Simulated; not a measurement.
**Structures of BaBi2: which is lowest?**

Plane-wave DFT with scalar-relativistic PAW potentials, cutoff 420 eV, Γ-centred meshes chosen by cell and gap, Gaussian smearing with energies taken to zero width. Every cell was relaxed (cell and atoms) in a run of its own, within the symmetry of its start. Functional: PBE.

Relaxed structures (starts from databases or built by putting these elements on another compound's sites):
A. I4_1/amd, 6 atoms in the computed cell, a = 5.511 Å, c = 23.822 Å; sites (symmetry × multiplicity) Ba -4m2 × 4, Bi 2mm. × 8; start: built
B. P-3m1, 3 atoms in the computed cell, a = 5.365 Å, c = 4.874 Å; sites (symmetry × multiplicity) Ba -3m. × 1, Bi 3m. × 2; start: built

Problem. Rank them by energy. Could pressure change the order?

Solution.
```csv
structure,group,E − E(lowest) (meV/atom),V (Å³/atom),gap on mesh (eV)
B,P-3m1,0.0,40.50,0.00
A,I4_1/amd,398,60.29,0.02
```

B is lowest, 398 meV/atom under A. The lowest is also the densest of these, so pressure wouldn't bring one of the others in at first order. Other structures may lie lower than all of these, and vibrations aren't counted.

Spin-orbit coupling is left out, which matters for the bands of heavy elements. For Tl, Pb and Bi spin-orbit coupling shifts energies too.

Cost: of two timed runs behind this (PBE cell relaxation; inputs of 3 to 6 atoms), the shorter took 51 s of wall time and the longer 3.6 min, on one thread of Arm Neoverse V1 or Arm Neoverse V2. Launch command: `dft run input.yaml --threads 1 --pin off --max-ram 2560MiB --backend cpu --events-out ev --progress --plain --runs-dir out`. The hosts were shared with other jobs. The program was a development build.
